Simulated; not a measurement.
Settings compared: NiPdO2

input.yaml:

```yaml
crystal:
  lattice:
    - [1.468598, 2.410724, -0.021151]
    - [-1.472015, 2.412698, 0.07]
    - [-0.189814, -1.548725, 5.885052]
  atoms:
    - { symbol: Pd, position: [0.991596, 0.129665, 0.028484] }
    - { symbol: Ni, position: [0.488951, 0.559592, 0.515447], spin: -0.9 }
    - { symbol: O, position: [0.092804, 0.100197, 0.330476] }
    - { symbol: O, position: [0.902883, 0.836781, 0.649342] }
kpoints:
  mp_grid: { grid: [7, 7, 3], shift: [0.0, 0.0, 0.5] }
magnetization:
  spin_polarized: true
scf:
  occupations: { method: fermi_dirac, width: 0.0245 }
hamiltonian:
  pseudopotentials: { kind: paw }
  xc: r2scan
basis:
  ecutwfc: 500
output:
  forces: true
  stress: true
  eigenvalues: true
  write_density: true
  write_potential: true
  elf: true
  volumetric_format: npy
```

The command:

```bash
dft run input.yaml --threads 1 --pin off --max-ram 2560MiB --backend cpu --events-out ev --progress --plain --runs-dir out
```

Origin of the cell: a cell with some sites substituted, so it need not be a known compound.

Output of this run (shortened):

```
SCF iter   1: F=—  HF=-13962.216852 eV  Δρ=1.01e-1  dr2=1.78e1  dr2_τ=1.12e-1  dr2_m=1.15e-1  M=-0.837 μB ∫|m|=1.073 μB
SCF iter   2: F=—  HF=-13964.007219 eV  Δρ=4.07e-2  dr2=1.66e0  dr2_τ=3.20e-2  dr2_m=1.66e-2  M=-0.908 μB ∫|m|=1.089 μB  defer=134  κ⁻¹=1.0e0(r=1)
SCF iter   3: F=—  HF=-13964.426871 eV  Δρ=2.63e-2  dr2=8.42e-1  dr2_τ=7.06e-3  dr2_m=2.44e-4  M=-0.940 μB ∫|m|=1.109 μB  defer=131  κ⁻¹=1.3e-2(r=2)
SCF iter   4: F=—  HF=-13964.727314 eV  Δρ=1.20e-2  dr2=1.94e-1  dr2_τ=1.81e-3  dr2_m=7.85e-4  M=-0.957 μB ∫|m|=1.120 μB  defer=134  κ⁻¹=2.8e-3(r=3)
SCF iter   5: F=—  HF=-13964.730261 eV  Δρ=9.25e-3  dr2=4.30e-2  dr2_τ=5.59e-4  dr2_m=3.77e-3  M=-1.004 μB ∫|m|=1.156 μB  defer=140
[… 9 lines left out …]
SCF iter  15: F=—  HF=-13964.785431 eV  Δρ=2.47e-5  dr2=6.15e-7  dr2_τ=6.07e-9  dr2_m=1.76e-8  M=-1.040 μB ∫|m|=1.182 μB  defer=139  κ⁻¹=1.9e-5(r=8)
SCF iter  16: F=—  HF=-13964.785431 eV  Δρ=1.88e-5  dr2=2.01e-7  dr2_τ=2.87e-9  dr2_m=4.64e-9  M=-1.040 μB ∫|m|=1.182 μB  defer=139  κ⁻¹=1.7e-5(r=8)
SCF iter  17: F=—  HF=-13964.785431 eV  Δρ=7.73e-6  dr2=6.47e-8  dr2_τ=5.57e-10  dr2_m=9.31e-10  M=-1.040 μB ∫|m|=1.182 μB  defer=139  κ⁻¹=8.7e-6(r=8)
SCF iter  18: F=—  HF=-13964.785432 eV  Δρ=9.67e-6  dr2=5.75e-8  dr2_τ=4.94e-10  dr2_m=2.61e-9  M=-1.040 μB ∫|m|=1.182 μB  defer=139  κ⁻¹=4.8e-5(r=8)
SCF iter  19: F=-13964.785431 eV  HF=-13964.785432 eV  Δρ=6.59e-6  dr2=5.26e-8  dr2_τ=1.40e-10  dr2_m=5.01e-10  M=-1.040 μB ∫|m|=1.182 μB
SCF 1 converged in 19 iterations: F = -13964.785431 eV  dr2 = 5.26e-8
this state was not tested for a lower state beside it, because the mixer in use, unlike msr1, does not test its closes by its own steps (another_mixer; see scf.mixing.algorithm and scf.lower_state_search)
SCF converged after 19 iterations
Magnetization: -1.0404 μB (23.4798 up, 24.5202 down)
Absolute magnetization: 1.1888 μB (∫|ρ↑−ρ↓|, with the PAW one-centre terms)
Spin contamination: 0.1184 ħ² per cell (⟨S²⟩ above its minimum at these occupations)
Per-site moments (μB) at R_I (Å): [(-0.037376, 0.743497), (-0.860302, 0.689967), (0.004492, 0.743497), (-0.056701, 0.689967)]
Free energy (F): -13964.785431 eV
Harris-Foulkes:  -13964.785432 eV  (|F-HF|=2.96e-8)
Internal energy: -13964.780828 eV  (E = F + TS)
E sigma→0 (E₀):  -13964.783130 eV
Entropy (-TS):   -0.004603 eV (-1.151 meV/atom)
Fermi energy:    14.390803 eV
--- Per-component energies (eV) ---
  E_band       = -609.605895
  E_kinetic    = 1147.068041
  E_local      = -6907.706532  (includes V_loc(G=0)·N_el)
  E_nonlocal   = 953.676116
  E_hartree    = 2844.082590
  E_xc         = -384.774702
  E_vxc        = -558.134188  (∫ρ·V_xc dr)
  E_paw        = -5731.500421  (= ΣΔE_a)
  E_vpaw       = -971.082593  (= ΣTr[D̂ρ^β])
  E_aug_tail   = 0.002186  (compensation charges beyond the density's cutoff)
  E_vtau       = 38.418492  (kinetic-family band-sum trace: ∫τ·v_τ [+ j·A + Jᵃ·Aᵃ] dr)
  E_ewald      = -5884.812069
  E_core_change = -0.816037  (= ΣΔE_core)
[… 3 lines left out …]
--- Forces (eV/Å), atoms counted from 1 ---
  atom   1  Pd     0.691303    -0.687302    -4.247345
  atom   2  Ni     2.882444    -4.627015    -3.247379
  atom   3  O     -1.892880     1.555381     3.118432
  atom   4  O     -1.680832     3.758902     4.376338
  max |Σ_I F_I| component: 4.68e-5 eV/Å
--- Stress (GPa, compression-positive) ---
        8.350160       3.194920       5.162043
        3.194940      22.369983       0.819346
        5.162100       0.819331      33.154521
  P = ⅓ Tr σ = 21.2916 GPa (212.916 kbar)
```

The same input was run again with these changes:

1. `kpoints.mp_grid.grid` [7, 7, 3] → [2, 2, 1]; `hamiltonian.hubbard` default → { sites: [{ species: Ni, l: d, u_eff: 5.0 }], double_counting: amf }
2. `scf.initial_density.chi_scale` default → 0.0; `scf.algorithm` default → density_mixing
3. `scf.initial_density.chi_scale` default → 0.3; `scf.occupations.width` 0.0245 → 0.001; `scf.convergence.dr2_threshold` default → 1.0e-06
4. `kpoints.mp_grid.shift` [0.0, 0.0, 0.5] → [0.5, 0.5, 0.5]

```tsv
run	end	SCF iterations	P (GPa)	max force component (eV/Å)	moment (μB)	ΔE(σ→0) (meV/atom)
base	converged	19	21.29	4.627	1.04	0
1	converged	145	34.39	5.095	1.50	–
2	converged	18	21.29	4.627	1.04	0.00
3	converged	22	21.33	4.607	1.06	0.06
4	converged	19	20.84	4.653	0.86	0.59
```

Energies are compared only where functional, datasets, charge and starting cell are the same.

Not properties of the system: run 1 (too coarse or loose: `kpoints.mp_grid.grid` = [2, 2, 1]).

Caveats of the base run: one start, so the magnetic state may not be the lowest; the k mesh is coarse if the cell is a metal.

Run 3: the SCF threshold is loose for forces.

The base run took 48 s on 1 thread of Intel(R) Xeon(R) Platinum 8559C (Emerald Rapids), with other jobs on the host, peak memory 0.6 GiB, from the program's own first density.
